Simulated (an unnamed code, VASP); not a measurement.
# One calculation of NiO, two programs

```xyz
2
Lattice="1.4606 0.8433 2.3852 -1.4606 0.8433 2.3852 0.0000 -1.6866 2.3852" Properties=species:S:1:pos:R:3 pbc="T T T"
Ni    1.4606    0.8433    2.3852
O     0.0000    0.0000    3.5778
```

Alike in both runs: functional PBE; k mesh 14 × 14 × 14; occupations gaussian, width 0.05 eV; no spin polarisation.

The unnamed code relaxed the structure, and its values are those at the end. VASP's run is a single point on that final structure, the one shown.

|  | VASP | unnamed code |
| --- | --- | --- |
| version | VASP 6.6.1 | unnamed code |
| potentials or method | VASP PAW PBE potentials, release 64 (Ni, O) | scalar-relativistic, plane waves, PAW |
| plane-wave cutoff (eV) | 520 | 420 |
| valence electrons in the cell | 16 | 24 |

|  | VASP | unnamed code | unnamed code less VASP |
| --- | --- | --- | --- |
| gap on the k mesh at the Fermi level (eV) | none | none | - |
| pressure (GPa) | 4.5 | 4.3 | -0.20 |

A gap of «none» marks a metal or a gap that the smearing closes. With one functional, cell and mesh, what is left measures potentials, basis and numerics. The two sets of potentials don't hold the same shells in valence. The unnamed code warned: «near_symmetry_operations_not_taken».

Caveats: the run has no spin polarisation; semilocal functionals often make such compounds metallic where correlation or magnetic order opens a gap, which also shifts bond lengths. Spin polarisation is off, so any magnetic state and its effect on volume and gap are missing.

Run times:

|  | unnamed code | VASP |
| --- | --- | --- |
| wall time | 6.8 s | not given |
| run on | 1 thread | 1 core |
| processor | Intel Xeon Platinum 8488C (Sapphire Rapids) | AMD EPYC 7R43 (Zen 3) |
| launch command | `dft run input.yaml --threads 1 --pin off --max-ram 2560MiB --backend cpu --events-out ev --progress --plain --runs-dir out` | `mpirun -np 1 vasp_std > vasp.out` |

Each time is that of a single run on a shared host, so it is rough. The unnamed code's time covers its whole relaxation, of 2 steps. The unnamed code was a development build.
